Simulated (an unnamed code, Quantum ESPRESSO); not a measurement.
# Rh chain with one Pt atom in line: ballistic transmission, part 3 of 4

Aim: the zero-bias transmission with pwcond for this junction: Rh chain with one Pt atom in line.

Quantum ESPRESSO 7.5; plane-wave DFT, PBE, GBRV ultrasoft pseudopotentials; cross-check by the unnamed code with PAW datasets.

So far. Step 3 (Transmission with pwcond.x): The run is unpolarised; a magnetic state was not tried, may lie lower and would change T. Step 3 (Transmission with pwcond.x): At no point does T exceed the number of channels. That doesn't clear the run: at some energies its lead has fewer channels than the second code's.

## Step 4: Transmission with pwcond.x, with ewind = 1.0

Level of this step: transmission by pwcond, lead and junction from one cell; plane-wave DFT, PBE, GBRV ultrasoft pseudopotentials (Quantum ESPRESSO).

A sensitivity test on the input.

cond.w.in

```
&inputcond
  outdir = './out'
  prefixt = 'scf'
  tran_file = 'cond.w.dat'
  bdl = 0.6133333333
  bds = 4.6133333333
  ikind = 1
  ewind = 1.0
  epsproj = 1e-05
  nz1 = 7
  energy0 = 2.0
  denergy = -0.1
/
1
  0.00000000 0.00000000 1.00000000
41
```

Started as:

```
$ OMP_NUM_THREADS=1 mpirun -n 4 pwcond.x -in cond.w.in > cond.w.out
```

What it wrote:

```text
[banner, memory and clock lines left out]
Program PWCOND v.7.5 starts
[citation notice left out]

[...]
./out/scf.save/

[...]
negative rho (up, down):  9.160E-01 0.000E+00
     Reading collected, re-writing distributed wavefunctions

===== INPUT FILE containing all the regions =====

     GEOMETRY:

     lattice parameter (alat)  =      14.1729  a.u.
     the volume                =   13133.9460 (a.u.)^3
     the cross section         =     200.8724 (a.u.)^2
     l of the unit cell        =       4.6133 (alat)
     number of atoms/cell      =           15
     number of atomic types    =            2

     crystal axes: (cart. coord. in units of alat)
               a(1) = (  1.0000  0.0000  0.0000 )
               a(2) = (  0.0000  1.0000  0.0000 )
               a(3) = (  0.0000  0.0000  4.6133 )

   Cartesian axes

     site n.     atom                  positions (alat units)
          1        Rh     tau(  1)=(  0.5000  0.5000  4.6133  )
          2        Rh     tau(  2)=(  0.5000  0.5000  0.3067  )
          3        Rh     tau(  3)=(  0.5000  0.5000  0.6133  )
          4        Rh     tau(  4)=(  0.5000  0.5000  0.9200  )
          5        Rh     tau(  5)=(  0.5000  0.5000  1.2267  )
          6        Rh     tau(  6)=(  0.5000  0.5000  1.5333  )
          7        Rh     tau(  7)=(  0.5000  0.5000  1.8400  )
          8        Pt     tau(  8)=(  0.5000  0.5000  2.1533  )
          9        Rh     tau(  9)=(  0.5000  0.5000  2.4667  )
         10        Rh     tau( 10)=(  0.5000  0.5000  2.7733  )
         11        Rh     tau( 11)=(  0.5000  0.5000  3.0800  )
         12        Rh     tau( 12)=(  0.5000  0.5000  3.3867  )
         13        Rh     tau( 13)=(  0.5000  0.5000  3.6933  )
         14        Rh     tau( 14)=(  0.5000  0.5000  4.0000  )
         15        Rh     tau( 15)=(  0.5000  0.5000  4.3067  )

     nr1s                      =           54
     nr2s                      =           54
     nr3s                      =          243
     nr1sx                     =           54
     nr2sx                     =           54
     nr3sx                     =          243
     nr1                       =           60
     nr2                       =           60
     nr3                       =          288
     nr1x                      =           60
     nr2x                      =           60
     nr3x                      =          288

 _______________________________
  Radii of nonlocal spheres:

     type       ibeta     ang. mom.          radius (alat units)
       Rh         1         0                    0.1782
       Rh         2         0                    0.1782
       Rh         3         1                    0.1782
       Rh         4         1                    0.1782
       Rh         5         2                    0.1782
       Rh         6         2                    0.1782
       Rh         7         2                    0.1782
       Pt         1         0                    0.1753
       Pt         2         0                    0.1753
       Pt         3         1                    0.1753
       Pt         4         1                    0.1753
       Pt         5         2                    0.1753
       Pt         6         2                    0.1753
----- General information -----

--- T calc. with identical leads (ikind=1) ---

     nrx                       =           54
     nry                       =           54
     nz1                       =            7

     energy0               =         2.0E+00
     denergy               =        -1.0E-01
     nenergy               =         41
     ecut2d                =         3.4E+01
     ewind                 =         1.0E+00
     epsproj               =         1.0E-05

     number of k_|| points=    1
                       cryst. coord.
        k(    1) = (   0.0000000   0.0000000), wk =   1.0000000
----- Information about left/right lead -----

     nocros                   =           23
     noins                    =           23
     norb                     =           69
     norbf                    =          317
     nrz                      =           32

      iorb      type   ibeta   ang. mom.   m       position (alat)
        1        1       1        0        1   taunew(   1)=(  0.5000  0.5000  0.0000)
        2        1       2        0        1   taunew(   2)=(  0.5000  0.5000  0.0000)
[...]
69        1       7        2        5   taunew(  69)=(  0.5000  0.5000  0.6133)
    k slab    z(k)  z(k+1)     crossing(iorb=1,norb)
    1   0.0000 0.0192 0.0192   111111111111111111111110000000000000000000000000000000000000000000000
    2   0.0192 0.0383 0.0192   111111111111111111111110000000000000000000000000000000000000000000000
[...]
32   0.5942 0.6133 0.0192   000000000000000000000000000000000000000000000011111111111111111111111
----- Information about scattering region -----

     noins                    =          271
     norb                     =          317
     norbf                    =          317
     nrz                      =          211

      iorb      type   ibeta   ang. mom.   m       position (alat)
        1        1       1        0        1   taunew(   1)=(  0.5000  0.5000  0.0000)
        2        1       2        0        1   taunew(   2)=(  0.5000  0.5000  0.0000)
[...]
317        1       7        2        5   taunew( 317)=(  0.5000  0.5000  4.0000)
 ngper, shell number =          545          70
 ngper, n2d =          545          81
---  E-Ef =    2.0000000  k =    0.0000000   0.0000000
---  ie =          1  ik =          1
 Nchannels of the left tip =            1
 Right moving states:
   k1(2pi/a)   k2(2pi/a)   E-Ef (eV)
  -0.3563046  -0.0000141   2.0000000
 Left moving states:
   k1(2pi/a)   k2(2pi/a)   E-Ef (eV)
   0.3563046  -0.0000141   2.0000000

 to transmit
 Band j to band i transmissions and reflections:
    j         i     |T_ij|^2    |R_ij|^2

    1 -->     1     0.95460     0.04540
   Total T_j, R_j =    0.95460  0.04540

E-Ef(ev), T(x2 spins) =    2.0000000   1.9091978
---  E-Ef =    1.9000000  k =    0.0000000   0.0000000
---  ie =          2  ik =          1
 Nchannels of the left tip =            1
 Right moving states:
   k1(2pi/a)   k2(2pi/a)   E-Ef (eV)
  -0.3653278  -0.0000148   1.9000000
 Left moving states:
   k1(2pi/a)   k2(2pi/a)   E-Ef (eV)
   0.3653278  -0.0000148   1.9000000

 to transmit
 Band j to band i transmissions and reflections:
    j         i     |T_ij|^2    |R_ij|^2

    1 -->     1     0.94723     0.05277
   Total T_j, R_j =    0.94723  0.05277

E-Ef(ev), T(x2 spins) =    1.9000000   1.8944549
---  E-Ef =    1.8000000  k =    0.0000000   0.0000000
---  ie =          3  ik =          1
 Nchannels of the left tip =            1
 Right moving states:
   k1(2pi/a)   k2(2pi/a)   E-Ef (eV)
  -0.3745719  -0.0000155   1.8000000
 Left moving states:
   k1(2pi/a)   k2(2pi/a)   E-Ef (eV)
   0.3745719  -0.0000155   1.8000000

 to transmit
 Band j to band i transmissions and reflections:
    j         i     |T_ij|^2    |R_ij|^2

    1 -->     1     0.93918     0.06082
   Total T_j, R_j =    0.93918  0.06082

E-Ef(ev), T(x2 spins) =    1.8000000   1.8783569
[... further energies and points left out ...]
---  E-Ef =   -1.8000000  k =    0.0000000   0.0000000
---  ie =         39  ik =          1
 Nchannels of the left tip =            3
 Right moving states:
   k1(2pi/a)   k2(2pi/a)   E-Ef (eV)
  -0.4842790   0.0000153  -1.8000000
  -0.4988514   0.0000126  -1.8000000
  -0.4988514   0.0000126  -1.8000000
 Left moving states:
   k1(2pi/a)   k2(2pi/a)   E-Ef (eV)
   0.4842790   0.0000153  -1.8000000
   0.4988514   0.0000126  -1.8000000
   0.4988514   0.0000126  -1.8000000

 to transmit
 Band j to band i transmissions and reflections:
    j         i     |T_ij|^2    |R_ij|^2

    1 -->     1     0.98384     0.01616
    1 -->     2     0.00000     0.00000
    1 -->     3     0.00000     0.00000
   Total T_j, R_j =    0.98384  0.01616

    2 -->     1     0.00000     0.00000
    2 -->     2     0.46425     0.00037
    2 -->     3     0.00000     0.53538
   Total T_j, R_j =    0.46425  0.53575

    3 -->     1     0.00000     0.00000
    3 -->     2     0.00000     0.53538
    3 -->     3     0.46425     0.00037
   Total T_j, R_j =    0.46425  0.53575

E-Ef(ev), T(x2 spins) =   -1.8000000   3.8246873
---  E-Ef =   -1.9000000  k =    0.0000000   0.0000000
---  ie =         40  ik =          1
 Nchannels of the left tip =            3
 Right moving states:
   k1(2pi/a)   k2(2pi/a)   E-Ef (eV)
   0.4866310   0.0000126  -1.9000000
   0.4866310   0.0000126  -1.9000000
  -0.4934126   0.0000150  -1.9000000
 Left moving states:
   k1(2pi/a)   k2(2pi/a)   E-Ef (eV)
  -0.4866310   0.0000126  -1.9000000
  -0.4866310   0.0000126  -1.9000000
   0.4934126   0.0000150  -1.9000000

 to transmit
 Band j to band i transmissions and reflections:
    j         i     |T_ij|^2    |R_ij|^2

    1 -->     1     0.91565     0.00015
    1 -->     2     0.00000     0.08420
    1 -->     3     0.00000     0.00000
   Total T_j, R_j =    0.91565  0.08435

    2 -->     1     0.00000     0.08420
    2 -->     2     0.91565     0.00015
    2 -->     3     0.00000     0.00000
   Total T_j, R_j =    0.91565  0.08435

    3 -->     1     0.00000     0.00000
    3 -->     2     0.00000     0.00000
    3 -->     3     0.97815     0.02185
   Total T_j, R_j =    0.97815  0.02185

E-Ef(ev), T(x2 spins) =   -1.9000000   5.6188954
---  E-Ef =   -2.0000000  k =    0.0000000   0.0000000
---  ie =         41  ik =          1
 Nchannels of the left tip =            3
 Right moving states:
   k1(2pi/a)   k2(2pi/a)   E-Ef (eV)
   0.4711076   0.0000125  -2.0000000
   0.4711076   0.0000125  -2.0000000
   0.4976642   0.0000147  -2.0000000
 Left moving states:
   k1(2pi/a)   k2(2pi/a)   E-Ef (eV)
  -0.4711076   0.0000125  -2.0000000
  -0.4711076   0.0000125  -2.0000000
  -0.4976642   0.0000147  -2.0000000

 to transmit
 Band j to band i transmissions and reflections:
    j         i     |T_ij|^2    |R_ij|^2

    1 -->     1     0.93827     0.00005
    1 -->     2     0.00000     0.06169
    1 -->     3     0.00000     0.00000
   Total T_j, R_j =    0.93827  0.06173

    2 -->     1     0.00000     0.06169
    2 -->     2     0.93827     0.00005
    2 -->     3     0.00000     0.00000
   Total T_j, R_j =    0.93827  0.06173

    3 -->     1     0.00000     0.00000
    3 -->     2     0.00000     0.00000
    3 -->     3     0.88078     0.11922
   Total T_j, R_j =    0.88078  0.11922

E-Ef(ev), T(x2 spins) =   -2.0000000   5.5146332
   T_tot     2.00000      0.19092E+01
   T_tot     1.90000      0.18945E+01
   T_tot     1.80000      0.18784E+01
   T_tot     1.70000      0.18612E+01
   T_tot     1.60000      0.18434E+01
   T_tot     1.50000      0.18255E+01
   T_tot     1.40000      0.18079E+01
   T_tot     1.30000      0.17918E+01
   T_tot     1.20000      0.17790E+01
   T_tot     1.10000      0.53330E+01
   T_tot     1.00000      0.55363E+01
   T_tot     0.90000      0.63955E+01
   T_tot     0.80000      0.66715E+01
   T_tot     0.70000      0.55332E+01
   T_tot     0.60000      0.67765E+01
   T_tot     0.50000      0.68522E+01
   T_tot     0.40000      0.69252E+01
   T_tot     0.30000      0.70037E+01
   T_tot     0.20000      0.70714E+01
   T_tot     0.10000      0.71023E+01
   T_tot    -0.00000      0.70747E+01
   T_tot    -0.10000      0.99175E+01
   T_tot    -0.20000      0.92298E+01
   T_tot    -0.30000      0.84396E+01
   T_tot    -0.40000      0.84013E+01
   T_tot    -0.50000      0.87396E+01
   T_tot    -0.60000      0.80137E+01
   T_tot    -0.70000      0.77621E+01
   T_tot    -0.80000      0.81097E+01
   T_tot    -0.90000      0.70685E+01
   T_tot    -1.00000      0.68068E+01
   T_tot    -1.10000      0.66837E+01
   T_tot    -1.20000      0.57649E+01
   T_tot    -1.30000      0.57571E+01
   T_tot    -1.40000      0.57450E+01
   T_tot    -1.50000      0.57322E+01
   T_tot    -1.60000      0.57249E+01
   T_tot    -1.70000      0.57285E+01
   T_tot    -1.80000      0.38247E+01
   T_tot    -1.90000      0.56189E+01
   T_tot    -2.00000      0.55146E+01

[...]
```

The changed values were drawn from a wide range, not chosen for quality; the comparison shows what they did here together.

Beside the run it was changed from:

```csv
quantity,this run,unchanged run,difference
"transmission at the Fermi level, one spin",3.537,3.538,-2.6e-4
"lead channels at the Fermi level, one spin",4,4,0
```

Over all energies T moves by up to 0.028, at -1.8 eV.

The physical values in this table stay within 0.05 %.

(Continued in part 4 of 4.)

[Logs are printed without paths, hosts, clocks, repeated set-up lines and the standing remarks that a program may print on its own settings, such as how far it seeks lower states.]

[Hosts, paths, dates, database ids (printed as entryN), source tags and the programs' standing remarks are cut or masked in the printed files.]

[Maps of the electrostatic potential energy from the unnamed code leave out the sawtooth potential of an applied field or a dipole correction, so their vacuum need not be flat; planar profiles and work functions include it.]
